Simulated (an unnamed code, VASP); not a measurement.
**Two plane-wave programs on GaP**

```
CELL_PARAMETERS angstrom
3.84211 0.05110 0.00000
-1.87680 3.30182 0.00000
0.00000 0.00000 6.33699
ATOMIC_POSITIONS crystal
Ga 0.33362 0.66661 0.00062
Ga 0.66638 0.33339 0.50062
P 0.32835 0.66688 0.37438
P 0.67165 0.33312 0.87438
```

Change from the starting cell: shear_xy strain +2.7%.

Alike in both runs: task single point; functional PBE; k mesh 12 × 12 × 4; occupations fermi-dirac, width 0.02 eV; no spin polarisation.

```csv
,VASP,unnamed code
version,VASP 6.6.1,unnamed code
potentials or method,"VASP PAW PBE potentials, release 64 (Ga_d, P)","plane waves, PAW"
plane-wave cutoff (eV),520,420
valence electrons in the cell,36,36
```

The unnamed code gave:

```
gap on the k mesh at the Fermi level (eV)       : 1.26
pressure (GPa)                                  : 2.4
largest component of the traceless stress (GPa) : 1.45
rms of the force components (eV/Å)              : 0.006
```

Q: What did VASP give for the same quantities?

A: gap on the k mesh at the Fermi level (eV): 1.26; pressure (GPa): 2.5; largest component of the traceless stress (GPa): 1.45; rms of the force components (eV/Å): 0.005.

Atom by atom the forces differ by 0.001 eV/Å (rms over components).

A k mesh can miss the band edges.
